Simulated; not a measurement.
Input

```yaml
crystal:
  lattice:
    - [-1.7896438141, 1.7896438141, 1.7896438141]
    - [1.7896438141, -1.7896438141, 1.7896438141]
    - [1.7896438141, 1.7896438141, -1.7896438141]
  atoms:
    - { symbol: Mg, position: [0.0, 0.0, 0.0] }
hamiltonian:
  xc: pbe
  pseudopotentials:
    kind: paw
    paw:
      Mg: "pseudopotentials/Mg.paw"
basis:
  ecutwfc: 420
  fft_grid_basis: typed
kpoints:
  mp_grid: { grid: [14, 14, 14], shift: [0, 0, 0] }
magnetization:
  spin_polarized: false
scf:
  occupations: { method: fermi_dirac, width: 0.1 }
  lower_state_search: "off"
output:
  stress: true
```

Output

```
Engine: dft, x86_64-unknown-linux-gnu
Pseudopotentials: kind: paw
Pseudopotential: Mg, paw, valence charge 10, recommended cutoff 420 eV (normal) 
Functional definition: PBE
  parameter kappa = 0.804
  parameter beta = 0.06672455060314922
  exchange = pbe_x(kappa = kappa, mu = beta*pi^2/3)
  correlation = pbe_c(beta = beta)
Crystal: 1 atoms, lattice volume = 22.928 Å³
Basis set: ecut = 420 eV, 429 PW (Γ)
Bands: 9, of which v1, the nominal top of the filled ones, is band 5 counted from 1 (4 counted from 0)
Symmetry: 48 space group operations
Space group: Im-3m (ITA 229), of the structure as read, at distance tolerance 2.8e-5 Å
k-points: 104 of 2744
Non-local potential: Mg, projectors of the file, l = 0: 3, l = 1: 2, l = 2: 1
PAW form: soft (Blöchl's): semilocal exchange-correlation on the pseudo side does not see the compensation charge
PAW one-centre angular grid: Mg, 110 points (default); XC on 64 Gauss nodes
Initial density: superposition of atomic densities (neutral atoms: chi_scale 0, normalization atom), corrected by the library's trained network
Initial wavefunctions: pseudopotential atomic-orbital guess
Functional: x = pbe(κ = 0.804, μ = 0.2195149727645171), c = pbe(β = 0.06672455060314922)
SCF iter   1: F=—  HF=-1923.781557 eV  |F-HF|=—  |Δ(HF+E_count)|=         —  Δρ=3.48e-4  dr2=1.49e-5  ethr=1.77e-3  ⟨swp⟩=5.5  Hψ=6559  notcnv=0
SCF iter   2: F=—  HF=-1923.781657 eV  |F-HF|=—  |Δ(HF+E_count)|=   1.00e-4  Δρ=1.91e-4  dr2=2.62e-6  ethr=1.49e-7  ⟨swp⟩=2.8  Hψ=2386  notcnv=0
SCF iter   3: F=—  HF=-1923.781660 eV  |F-HF|=—  |Δ(HF+E_count)|=   2.67e-6  Δρ=7.09e-5  dr2=4.14e-7  ethr=2.62e-8  ⟨swp⟩=2.0  Hψ=1349  notcnv=0
iter 4 did not close the SCF: its close was put off for the readings that it lacked (scf_convergence_deferred on its scf_iter line)
SCF iter   4: F=-1923.781661 eV  HF=-1923.781661 eV  |F-HF|=2.75e-8  |Δ(HF+E_count)|=   1.05e-6  Δρ=1.44e-5  dr2=1.52e-8  ethr=4.14e-9  ⟨swp⟩=2.1  Hψ=1362  notcnv=0
iter 5 did not close the SCF: its close was put off for the readings that it lacked (scf_convergence_deferred on its scf_iter line)
SCF iter   5: F=-1923.781661 eV  HF=-1923.781661 eV  |F-HF|=1.12e-10  |Δ(HF+E_count)|=   1.67e-8  Δρ=1.05e-6  dr2=6.96e-11  ethr=1.52e-10  ⟨swp⟩=2.0  Hψ=1451  notcnv=0
SCF iter   6: F=-1923.781661 eV  HF=-1923.781661 eV  |F-HF|=5.46e-12  |Δ(HF+E_count)|=  5.46e-11  Δρ=1.76e-7  dr2=2.31e-12  ethr=1.00e-12  ⟨swp⟩=1.6  Hψ=2807  notcnv=0
SCF 1 converged in 6 iterations: F = -1923.781661 eV  dr2 = 2.31e-12
SCF converged after 6 iterations
Free energy (F): -1923.781661 eV
Harris-Foulkes:  -1923.781661 eV  (|F-HF|=5.46e-12)
Internal energy: -1923.768352 eV  (E = F + TS)
E sigma→0 (E₀):  -1923.775006 eV
Entropy (-TS):   -0.013309 eV (-13.309 meV/atom)
Fermi energy:    5.711866 eV
--- Per-component energies (eV) ---
  E_band       = -357.550114
  E_kinetic    = 74.823287
  E_local      = -1619.513825  (includes V_loc(G=0)·N_el)
  E_nonlocal   = 95.722906
  E_hartree    = 578.205493
  E_xc         = -28.405396
  E_vxc        = -36.643160  (∫ρ·V_xc dr)
  E_paw        = -292.560294  (= ΣΔE_a)
  E_vpaw       = -28.350239  (= ΣTr[D̂ρ^β])
  E_aug_tail   = -0.000003  (compensation charges beyond the density's cutoff)
  E_ewald      = -732.040519
  E_smearing   = -0.013309  (= −TS)
  E_closure    = 0.000000  (closes the sum)
  Σ components = -1923.781661   (vs F -1923.781661, Δ=0.00e0)
--- Stress (GPa, compression-positive) ---
        0.020330       0.000000       0.000000
        0.000000       0.020330       0.000000
        0.000000      -0.000000       0.020330
  P = ⅓ Tr σ = 0.0203 GPa (0.203 kbar)
```

Command:

```sh
dft run input.yaml --threads 1 --pin off --max-ram 3584MiB --backend cpu --events-out ev --progress --plain --runs-dir out
```

On 1 thread of Intel(R) Xeon(R) Platinum 8259CL CPU @ 2.50GHz (Skylake/Cascade Lake) (shared host) this took about 2.4 s of wall time and 2.2 s of CPU time.
